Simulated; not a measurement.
## Competing defect configurations in spinel ZnAl2O4, charge +1

Calculated with an electronic-structure code (density functional theory, PAW, plane waves); no spin–orbit coupling unless a column names it. Supercell Zn8Al15O31Ge, charge +1, a = 8.091 Å, b = 8.091 Å, c = 8.091 Å, α = 90.00°, β = 90.00°, γ = 90.00°, the single k point (¼, ¼, ¼). All starts hold the same atoms, so total energies compare directly. Each was relaxed with PBEsol in a fixed cell; other functionals are single points on PBEsol atoms.

Starts (places in fractions of the cell):
- start 1: Ge started on an Al site and an O vacancy, 1.92 Å apart at the start at (0.500, 0.500, 0.500; 0.486, 0.486, 0.264)
- start 2: Ge started on an Al site and an O vacancy, 5.88 Å apart at the start at (0.500, 0.500, 0.500; 0.736, 0.014, 0.014)
- start 3: Ge started on an Al site and an O vacancy, 3.57 Å apart at the start at (0.500, 0.500, 0.500; 0.736, 0.236, 0.236)
- start 4: Ge started on an Al site and an O vacancy, 3.31 Å apart at the start at (0.500, 0.500, 0.500; 0.264, 0.264, 0.264)

**Question.** Which start is likely to end lowest, and by about how much?

**Answer.** PBEsol: start 1, by 0.63 eV over the next; r²SCAN: start 1, by 0.70 eV over the next.

| start | PBEsol energy above the lowest (eV) | r²SCAN energy above the lowest (eV) | moment (μB, PBEsol) | nearest atoms at the end (Å) |
| --- | --- | --- | --- | --- |
| start 1 | 0.00 | 0.00 | 0 (no spin) | O 1.94, O 1.94, O 2.01, O 2.01 |
| start 2 | 0.63 | 0.70 | 0 (no spin) | O 1.91, O 1.91, O 1.91, O 1.91 |
| start 3 | 0.66 | 0.70 | 0 (no spin) | O 1.89, O 1.91, O 1.91, O 1.91 |
| start 4 | 0.84 | 0.90 | 0 (no spin) | O 1.91, O 1.91, O 1.91, O 1.92 |

The functionals agree on the lowest. By r²SCAN the Boltzmann weight of the second against the lowest is about 0.0003 at 1000 K, before site counts and vibrations. By r²SCAN, against the pair started farthest apart (start 2), the nearest (start 1) lies 0.70 eV lower; the far pair isn't yet free of its partner and images.

Nearest atoms count from the first placed atom, else from the first vacant site. Each end is a point of small forces, not tested as a minimum, and a lower structure may exist that no start reached.

Wall-clock times with 55 atoms in the input: r2SCAN single point (4 runs), 3.3 to 3.9 s each; PBEsol relaxation (4 runs), 5.1 to 7.5 s each. They ran on one NVIDIA GB300 GPU, with 8 threads of Arm Neoverse V2. Launch command: `dft run in.yaml --threads 8 --pin off --max-ram 118750MiB --runs-dir r --events-out ev --progress --plain --backend cuda --devices 0,`. Each time covers all that its run computed. The hosts were shared, so the times are rough. The program was a development build.
